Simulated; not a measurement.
HfTe2 as a 1T monolayer, relaxed with r2SCAN in a PAW code. The sheet's in-plane cell has a = 4.029 Å, b = 4.029 Å (γ = 120.0°), and its outermost atoms lie 3.45 Å apart along the normal. Hf is surrounded by 6 Te at 2.90 Å; Te is surrounded by 3 Hf at 2.90 Å.

The axes x, y and z are those of this cell:
```xyz
3
Lattice="4.0292 0.0000 0.0000 -2.0146 3.4894 0.0000 0.0000 0.0000 31.3519" Properties=species:S:1:pos:R:3 pbc="T T F"
Hf    0.0000    0.0000    9.0000
Te    0.0000    2.3263   10.7238
Te    2.0146    1.1631    7.2762
```
The sheet repeats along a and b alone.

Unstrained: With HSE06 the valence top lies at Γ and the conduction bottom at M, 0.374 eV higher; the smallest vertical gap, at Γ, is 1.218 eV. Meshes: HSE06 6×6×1. Strains are changes of length per length. After each strain the atoms were relaxed again with r2SCAN within the symmetry that the strain leaves, so tilts or polar shifts that break it weren't tested; points keep the names that they have in the unstrained zone. All values are calculated for a non-magnetic cell, which may be hypothetical.

Task: Estimate what in-plane biaxial -1.5 % does to the gap.

Result: HSE06: the gap goes from 0.374 to 0.129 eV (-0.245 eV); so small a gap is at the limit of these settings.

Spin-orbit coupling is left out, which matters wherever the heavy atoms make up the band edges.

The meshes of the hybrids are coarse, so their gaps aren't converged to the digits shown.

Two timed runs behind this (HSE06 single point; inputs of 3 atoms) took 2.8 min of wall time each, on 4 threads of Arm Neoverse V2. Launch command: `dft run input.yaml --threads 4 --pin off --max-ram 5529MiB --backend cpu --events-out ev --progress --plain --runs-dir out`. The hosts were shared, and the program was a development build.
